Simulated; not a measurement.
System: CsCu$_{2}$Br$_{3}$, a cell derived from the structure in space group 63 by a strain and random displacements, 12 atoms in the cell.

All numbers below come from an electronic-structure code, PBE, plane waves, PAW datasets (generated hard set).

Cutoff 700 eV; k-mesh 2×2×2 Γ-centred; Fermi–Dirac smearing of 0.15 eV; no spin polarisation; no spin–orbit coupling.

```xyz
12
Lattice="0.0109 0.0757 5.5497 5.1644 -6.2312 -0.0764 5.1532 6.2222 0.0964" Properties=species:S:1:pos:R:3:forces:R:3 pbc="T T T" pressure_GPa=1.41
Cs    7.5202   -2.9070    5.3755   -0.0632    0.0134   -0.1100
Cs    7.4090    1.4946    2.5562    0.0653   -0.0546    0.0821
Cu    3.8366   -0.7385    1.1820    0.1548   -0.1567   -0.0380
Cu    0.8079   -0.7336    3.9099   -0.1169   -0.0317   -0.0704
Cu    0.7452   -0.8090    1.1756    0.1235    0.0853    0.0696
Cu    3.7615   -0.7649    3.8860    0.1094    0.0216    0.1824
Br    2.2953   -2.1651    5.4148    0.1204   -0.2642   -0.2556
Br    2.3678    0.7013    2.5121   -0.3254    0.3784    0.1748
Br    5.2556    0.6721    5.3113    0.0348    0.1089   -0.0808
Br    4.5776    3.9511    2.5813   -0.0862   -0.1494    0.4731
Br    5.1878   -2.2375    2.6141    0.1292   -0.2203   -0.0833
Br    9.7461    0.6895    5.4003   -0.1456    0.2693   -0.3437
```

Forces are in eV/Å.

```json
{
 "Largest force": "0.529 eV/Å on Br8",
 "Smearing term TS": "0.7 meV/atom",
 "Valence electrons": "216",
 "Irreducible k-points": "8"
}
```

The stress includes the program's correction for the finite plane-wave basis.

The k-mesh is modest, so these values aren't fully converged in k.
